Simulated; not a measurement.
**Formation energy of HfSi2 (AlB2-type structure)**

The computed numbers are results of PBE, scalar-relativistic (no spin polarisation) in a plane-wave PAW code at 420 eV, 10×10×8 k-mesh, Gaussian smearing of 0.05 eV; PAW files: the program's generated set soft_2.

The start was a prototype's sites filled with these elements. The Crystallography Open Database lists the compound in space group Cmcm, so this is a trial structure.

The structure is hexagonal, space group P6/mmm (No. 191). The conventional cell has a = 4.061 Å, b = 4.061 Å, c = 3.452 Å, α = 90.00°, β = 90.00°, γ = 120.00°. Around Hf (site symmetry 6/mmm) lie 12 Si at 2.91 Å. Si (site symmetry -6m2) is surrounded by 3 Si at 2.34 Å. (Shells end 15 % past the nearest neighbour.)

The elements were computed in their standard states with the same datasets, cutoff and functional. Total energies depend on the potentials used, so only differences within one code and one set of settings carry meaning.

Energy of the relaxed cell (3 atoms, smearing extrapolated to zero): -16993.441 eV. Elements, in eV/atom: Hf -15721.362, Si -635.810.

Task: What is the formation energy?

Result: [-16993.441 − (1 × -15721.362 + 2 × -635.810)] / 3 = -0.15 eV/atom, or -15 kJ per mole of atoms.

The value is for 0 K, without zero-point energy. A negative value shows stability against the elements alone, not against other compounds or structures.

No spin–orbit coupling, a notable omission for heavy elements.

The PBE single point behind this (3 atoms in its input) needed 17 s of wall time on 2 threads of Arm Neoverse V1, with a peak memory of 0.41 GiB. The command was `dft run input.yaml --threads 2 --pin off --max-ram 2662MiB --backend cpu --events-out ev --progress --plain --runs-dir out`. The host was shared, and the program was a development build.
